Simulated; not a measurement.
## A series in volume per atom on SnO2

Equation of state of a cubic crystal from periodic Kohn-Sham density functional theory without spin; pressure of the converged LAPW basis. The results are calculated, by a development build.

Cell of the first row (space group Fm-3m, No. 225):
```
SnO2
1.0
      0.0000     2.5010     2.5010
      2.5010     0.0000     2.5010
      2.5010     2.5010     0.0000
Sn O
1 2
Direct
  0.00000 0.00000 0.00000
  0.25000 0.25000 0.25000
  0.75000 0.75000 0.75000
```

Settings of every row: formula SnO2; structure type fluorite; functional r2SCAN; spin treatment none; k mesh 12x12x12; occupation method fermi-dirac; occupation width 0.1 eV; datasets all-electron LAPW; dirac inner shells no; nucleus point.

Limits: a cubic model structure, not a phase known at ambient conditions.

| row | volume per atom (Å³) | pressure (GPa) | energy above lowest point (meV/atom) |
| --- | --- | --- | --- |
| 1 | 10.429 | 9.665 | 11.65 |
| 2 | 10.769 | 1.556 | 0 |
| 3 | 11.109 | ? | ? |
| 4 | 11.449 | -10.829 | 21.29 |
| 5 | 11.789 | -15.516 | 49.41 |

Question: what pressure and energy above lowest point should row 3 give?

Worked fit of pressure. Take u = (V_r/V)^(2/3) − 1 with V_r = 11.109 Å³ an atom, which is twice the finite (Eulerian) strain; such expansions in the strain, on which the Birch-Murnaghan equation of state is built, carry the rest volume and the bulk modulus. The shown rows have u = 0.04301, 0.02094, -0.0199, -0.03883. Least squares give pressure = −5.2045 + 303.317 × u + 980.56 × u² GPa; a straight line predicts inner rows, each left out in turn, worse (root mean square 0.95 against 0.056 GPa). The rows lie off it by 0.010, -0.021, 0.023, -0.012 (root mean square 0.017 GPa). The pressure vanishes at u = 0.0163, or V = 10.84 Å³ an atom, and there the bulk modulus at fixed shape and fractions is B = −V dP/dV = (2/3)(1 + u) dP/du = 227 GPa. The withheld row has u = 0, so the fit gives −5.2045 + 303.317 × (0) + 980.56 × (0)² = -5.205 GPa.

The calculation gave -5.204 GPa. The fit lies 0.001 GPa (0.004 % of the column's range) below it, one unit of the last digit.

Worked fit of energy above lowest point. Take u = (V_r/V)^(2/3) − 1 with V_r = 11.109 Å³ an atom, which is twice the finite (Eulerian) strain; such expansions in the strain, on which the Birch-Murnaghan equation of state is built, carry the rest volume and the bulk modulus. The shown rows have u = 0.04301, 0.02094, -0.0199, -0.03883. Least squares give energy above lowest point = 4.057 − 531.75 × u + 16434.9 × u² meV/atom; a straight line predicts inner rows, each left out in turn, worse (root mean square 16 against 0.34 meV/atom). The rows lie off it by 0.06, -0.13, 0.14, -0.07 (root mean square 0.11 meV/atom). Its lowest point lies at u = 0.0162, or V = 10.84 Å³ an atom, and the curvature there gives the bulk modulus at fixed shape and fractions, B = (4/9)(1 + u)² E″(u)/V = 223 GPa. The withheld row has u = 0, so the fit gives 4.057 − 531.75 × (0) + 16434.9 × (0)² = 4.06 meV/atom.

The calculation gave 4.09 meV/atom. The fit lies 0.03 meV/atom (0.061 % of the column's range) below it; its largest miss of a shown row is 0.14 meV/atom.
